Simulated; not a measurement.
A plane-wave DFT run (scalar-relativistic PAW potentials unless the input names others): input and command.

```yaml
crystal:
  lattice:
    - [-3.3574526807, 3.3574526807, 6.9676647235]
    - [3.3574526807, -3.3574526807, 6.9676647235]
    - [3.3574526807, 3.3574526807, -6.9676647235]
  atoms:
    - { symbol: Ba, position: [0.25, 0.75, 0.5] }
    - { symbol: Ba, position: [0.75, 0.25, 0.5] }
    - { symbol: Zn, position: [0.0, 0.0, 0.0] }
    - { symbol: Sb, position: [0.8199222791, 0.8199222791, 0.0] }
    - { symbol: Sb, position: [0.1800777209, 0.1800777209, 0.0] }
basis:
  ecutwfc: 420
kpoints:
  mp_grid: { grid: [6, 6, 6] }
hamiltonian:
  xc: pbe
scf:
  occupations: { method: gaussian, width: 1.0 }
  max_iter: 100
output:
  forces: true
  eigenvalues: true
  stress: true
```

```bash
dft run input.yaml --threads 1 --pin off --max-ram 2560MiB --backend cpu --events-out ev --progress --plain --runs-dir out
```

Abridged log:
```
Basis set: ecut = 420 eV, 6143 PW (Γ), exchange–correlation on 120×120×120 points (8 copies of the dense FFT grid, shifted against one another)
Bands: 47, of which v1, the nominal top of the filled ones, is band 31 counted from 1 (30 counted from 0)
Symmetry: 16 space group operations
k-points: 30 of 216
SCF iter   1: F=—  HF=-28190.334876 eV  |F-HF|=—  |Δ(HF+E_count)|=         —  Δρ=1.72e-3  dr2=3.42e-2  ethr=1.77e-3  ⟨swp⟩=11.2  Hψ=8048  notcnv=0
SCF iter   2: F=—  HF=-28190.334790 eV  |F-HF|=—  |Δ(HF+E_count)|=   8.66e-5  Δρ=9.07e-4  dr2=3.05e-3  ethr=5.52e-5  ⟨swp⟩=2.1  Hψ=2324  notcnv=0
SCF iter   3: F=—  HF=-28190.334944 eV  |F-HF|=—  |Δ(HF+E_count)|=   1.54e-4  Δρ=7.78e-4  dr2=1.13e-3  ethr=4.92e-6  ⟨swp⟩=2.0  Hψ=1898  notcnv=0
SCF iter   4: F=—  HF=-28190.334416 eV  |F-HF|=—  |Δ(HF+E_count)|=   5.28e-4  Δρ=1.35e-4  dr2=1.01e-4  ethr=1.83e-6  ⟨swp⟩=2.0  Hψ=1778  notcnv=0
SCF iter   5: F=—  HF=-28190.334444 eV  |F-HF|=—  |Δ(HF+E_count)|=   2.80e-5  Δρ=4.09e-5  dr2=6.08e-6  ethr=1.63e-7  ⟨swp⟩=2.1  Hψ=1952  notcnv=0
SCF iter   6: F=—  HF=-28190.334463 eV  |F-HF|=—  |Δ(HF+E_count)|=   1.99e-5  Δρ=1.07e-5  dr2=5.43e-7  ethr=9.80e-9  ⟨swp⟩=2.9  Hψ=2542  notcnv=0
SCF iter   7: F=-28190.334466 eV  HF=-28190.334466 eV  |F-HF|=1.93e-7  |Δ(HF+E_count)|=   2.10e-6  Δρ=3.29e-6  dr2=6.38e-8  ethr=1.61e-10  ⟨swp⟩=11.7  Hψ=7949  notcnv=0
SCF 1 converged in 7 iterations: F = -28190.334466 eV  dr2 = 6.38e-8
SCF converged after 7 iterations
Free energy (F): -28190.334466 eV
Harris-Foulkes:  -28190.334466 eV  (|F-HF|=1.93e-7)
Internal energy: -28189.537823 eV  (E = F + TS)
E sigma→0 (E₀):  -28189.936145 eV
Entropy (-TS):   -0.796642 eV (-159.328 meV/atom)
Fermi energy:    3.535341 eV
--- Forces (eV/Å), atoms counted from 1 ---
  atom   1  Ba     0.00000000     0.00000000     0.00000000
  atom   2  Ba     0.00000000     0.00000000     0.00000000
  atom   3  Zn     0.00000000     0.00000000     0.00000000
  atom   4  Sb     0.00000000     0.00000000    -0.09491805
  atom   5  Sb     0.00000000     0.00000000     0.09491805
--- Stress (GPa, compression-positive) ---
        0.008847       0.000000       0.000000
        0.000000       0.008847       0.000000
        0.000000       0.000000       0.099424
  P = ⅓ Tr σ = 0.0390 GPa (0.390 kbar)
```

Task: Find the fault.

Result: The fault is a smearing of electronvolts (scf.occupations: {"method": "gaussian", "width": 0.02} → {"method": "gaussian", "width": 1.0}, the first being the value of the sound run). Setting it back cures it. The run converged all the same, with an energy at zero smearing 45.11 meV/atom above the reference's, pressure 0.04 GPa, largest force 0.095 eV/Å, gap on the mesh 1.50 eV, so convergence alone doesn't show that an input is right. A reference run on usual settings, whose relaxation ended at this geometry, converged, and the end of its own relaxation has pressure 0.00 GPa, largest force 0.007 eV/Å, gap on the mesh 1.46 eV.

The run took 31 s on 1 thread of Arm Neoverse V2 (shared host), peak memory 0.75 GiB.